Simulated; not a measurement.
Level of theory: DFT PBE, scalar-relativistic, plane waves, PAW. Cutoff 420 eV, Γ-centred meshes of about 0.25 Å⁻¹ or finer for metals and 0.3 Å⁻¹ for insulators (2π included), Gaussian smearing. No spin polarisation.

These are static total energies at zero pressure.

Compare these two cells of Sn3GeP, each relaxed at this level.

A.

```yaml
crystal:
  lattice:
    - [3.17091, -4.31834, 0.00000]
    - [3.17091, 4.31834, 0.00000]
    - [-0.67395, 0.00000, 5.39226]
  atoms:
    - { symbol: Sn, position: [0.39848, 0.93261, 0.35454] }
    - { symbol: Sn, position: [0.70852, 0.70852, 0.00985] }
    - { symbol: Sn, position: [0.93261, 0.39848, 0.35454] }
    - { symbol: Ge, position: [0.32387, 0.32387, 0.68459] }
    - { symbol: P, position: [0.12878, 0.12878, 0.03389] }
```

B.

```yaml
crystal:
  lattice:
    - [3.62355, 0.00000, 0.00000]
    - [0.00000, 3.62355, 0.00000]
    - [0.00000, 0.00000, 9.65237]
  atoms:
    - { symbol: Sn, position: [0.50000, 0.50000, 0.78467] }
    - { symbol: Sn, position: [0.50000, 0.50000, 0.21533] }
    - { symbol: Sn, position: [0.00000, 0.00000, 0.00000] }
    - { symbol: Ge, position: [0.00000, 0.00000, 0.50000] }
    - { symbol: P, position: [0.50000, 0.50000, 0.50000] }
```

**Question.** Which form is favoured at zero pressure, and by what margin per atom?

**Answer.** A is lower, by 58 meV/atom. A has space group Cm (No. 8), 29.5 Å³/atom and no gap on its mesh; B has space group P4/mmm (No. 123), 25.3 Å³/atom and no gap. Counting Ge or Sn atoms around P (for each partner element, those within 1.25 times its shortest distance or 1.15 times the sum of covalent radii, where it is the nearest in units of that sum or under 1.3), A has P 4 and B has P 6. The lower one is the more open, so pressure narrows the difference. Even the lower one lies +0.15 eV/atom against the reference forms of the elements (uncorrected), so neither is stable at this level. In A, Sn on a site of symmetry 1 is surrounded by 1 P at 2.65 Å, 1 Ge at 2.80 Å and 3 Sn at 3.00–3.18 Å; Ge is surrounded by 1 P at 2.39 Å and 3 Sn at 2.80–2.83 Å; around P lie 1 Ge at 2.39 Å and 3 Sn at 2.65 Å; 1 more site not described. In B, around Sn on a site of symmetry 4mm lie 1 P at 2.75 Å and 4 Sn at 3.30 Å; Ge has 4 P at 2.56 Å; around P lie 4 Ge at 2.56 Å and 2 Sn at 2.75 Å; 1 more site not described. Both come from trial cells of a structure search, whose lowest cell (R3m, 24.7 Å³/atom) lies 58 meV/atom below the lower of the two.

Cells relaxed within their symmetry can be saddle points. Some candidate types were left out of the draw beforehand, so a known form may be missing.

Run times: 3 of the runs behind this (PBE cell relaxation; inputs of 5 atoms) needed 79 s to 13 min of wall time each, on one thread of Intel Xeon 6975P-C (Granite Rapids). Launch command: `dft run input.yaml --threads 1 --pin off --max-ram 2560MiB --backend cpu --events-out ev --progress --plain --runs-dir out`. The hosts were shared, so the times are rough. The program was a development build.
